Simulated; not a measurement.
input.yaml

```yaml
crystal:
  lattice:
    - [3.9998281873, 0.0, 0.0]
    - [0.0, 3.9998281873, 0.0]
    - [0.0, 0.0, 3.9998281873]
  atoms:
    - { symbol: Be, position: [1.0, 0.0, 1.0] }
    - { symbol: Be, position: [0.5, 0.5, 0.5] }
    - { symbol: Be, position: [0.25, 0.0, 0.5] }
    - { symbol: Be, position: [0.75, 0.0, 0.5] }
    - { symbol: Be, position: [0.5, 0.25, 0.0] }
    - { symbol: Be, position: [0.5, 0.75, 1.0] }
    - { symbol: Be, position: [1.0, 0.5, 0.25] }
    - { symbol: Be, position: [0.0, 0.5, 0.75] }
hamiltonian:
  xc: pbesol
  pseudopotentials:
    kind: paw
    paw:
      Be: "pseudopotentials/Be.paw"
basis:
  ecutwfc: 420
  fft_grid_basis: typed
kpoints:
  mp_grid: { grid: [9, 9, 9], shift: [0, 0, 0] }
magnetization:
  spin_polarized: false
scf:
  occupations: { method: fermi_dirac, width: 0.1 }
```

Terminal output

```
Warning: the record states the generating functional pbe (its physics header spells it `PBE`), which answers neither for hamiltonian.xc's functional nor for the pbesol family's — results may be inconsistent (PPs are generated against a specific XC)
Engine: dft, aarch64-unknown-linux-gnu
Pseudopotentials: kind: paw
Pseudopotential: Be, paw, valence charge 2, recommended cutoff 420 eV (normal) 
Functional definition: PBEsol
  exchange = pbesol_x
  correlation = pbesol_c
Crystal: 8 atoms, lattice volume = 63.992 Å³
Basis set: ecut = 420 eV, 1237 PW (Γ)
Bands: 16, of which v1, the nominal top of the filled ones, is band 8 counted from 1 (7 counted from 0)
Symmetry: 48 space group operations
Space group: Pm-3n (ITA 223), of the structure as read, at distance tolerance 4.0e-5 Å
k-points: 35 of 729
Non-local potential: Be, projectors of the file, l = 0: 2, l = 1: 2, l = 2: 1
PAW form: soft (Blöchl's): semilocal exchange-correlation on the pseudo side does not see the compensation charge
PAW frozen core: Be, regenerated for the run's functional, and the local potential with it (the file was generated under x = pbe(κ = 0.804, μ = 0.2195149727645171), c = pbe(β = 0.06672455060314922))
PAW one-centre angular grid: Be, 110 points (default); XC on 64 Gauss nodes
Initial density: superposition of atomic densities (neutral atoms: chi_scale 0, normalization atom), corrected by the library's trained network
Initial wavefunctions: pseudopotential atomic-orbital guess
Functional: x = pbesol(κ = 0.804, μ = 0.12345679012345678), c = pbesol(β = 0.046)
SCF iter   1: F=—  HF=-721.983216 eV  |F-HF|=—  |Δ(HF+E_count)|=         —  Δρ=6.12e-3  dr2=3.71e-2  ethr=1.77e-3  ⟨swp⟩=5.5  Hψ=3240  notcnv=0  defer=10
SCF iter   2: F=—  HF=-721.973204 eV  |F-HF|=—  |Δ(HF+E_count)|=   1.00e-2  Δρ=3.40e-3  dr2=1.14e-2  ethr=2.32e-4  ⟨swp⟩=1.0  Hψ=840  notcnv=0  defer=12
SCF iter   3: F=—  HF=-721.968744 eV  |F-HF|=—  |Δ(HF+E_count)|=   4.46e-3  Δρ=1.15e-4  dr2=6.21e-6  ethr=7.10e-5  ⟨swp⟩=2.6  Hψ=810  notcnv=0  defer=12
SCF iter   4: F=—  HF=-721.968743 eV  |F-HF|=—  |Δ(HF+E_count)|=   1.04e-6  Δρ=1.62e-5  dr2=2.43e-7  ethr=3.88e-8  ⟨swp⟩=2.7  Hψ=827  notcnv=0  defer=12
iter 5 did not close the SCF: its close was put off for the readings that it lacked (scf_convergence_deferred on its scf_iter line)
SCF iter   5: F=-721.968743 eV  HF=-721.968743 eV  |F-HF|=2.65e-10  |Δ(HF+E_count)|=   9.32e-8  Δρ=6.56e-7  dr2=4.07e-10  ethr=1.52e-9  ⟨swp⟩=2.6  Hψ=803  notcnv=0  defer=12
SCF iter   6: F=-721.968743 eV  HF=-721.968743 eV  |F-HF|=1.14e-13  |Δ(HF+E_count)|=  1.10e-10  Δρ=2.47e-8  dr2=3.78e-13  ethr=2.54e-12  ⟨swp⟩=1.0  Hψ=1505  notcnv=0
SCF 1 converged in 6 iterations: F = -721.968743 eV  dr2 = 3.78e-13
SCF converged after 6 iterations
Free energy (F): -721.968743 eV
Harris-Foulkes:  -721.968743 eV  (|F-HF|=1.14e-13)
Internal energy: -721.930549 eV  (E = F + TS)
E sigma→0 (E₀):  -721.949646 eV
Entropy (-TS):   -0.038194 eV (-4.774 meV/atom)
Fermi energy:    7.794214 eV
--- Per-component energies (eV) ---
  E_band       = 47.821569
  E_kinetic    = 168.324678
  E_local      = 21.014272  (includes V_loc(G=0)·N_el)
  E_nonlocal   = 35.472342
  E_hartree    = 0.373022
  E_xc         = -157.344155
  E_vxc        = -166.806535  (∫ρ·V_xc dr)
  E_paw        = -457.866021  (= ΣΔE_a)
  E_vpaw       = -10.929228  (= ΣTr[D̂ρ^β])
  E_aug_tail   = -0.000006  (compensation charges beyond the density's cutoff)
  E_ewald      = -331.980933
  E_core_change = 0.076251  (= ΣΔE_core)
  E_smearing   = -0.038194  (= −TS)
  E_closure    = 0.000000  (closes the sum)
  Σ components = -721.968743   (vs F -721.968743, Δ=0.00e0)
```

Launched by

```sh
dft run input.yaml --threads 4 --pin off --max-ram 8192MiB --backend cpu --events-out ev --progress --plain --runs-dir out
```

On 4 threads of Arm Neoverse V2 (shared host) this took about 0.5 s of wall time and 1.6 s of CPU time, with 0.31 GiB at the peak.
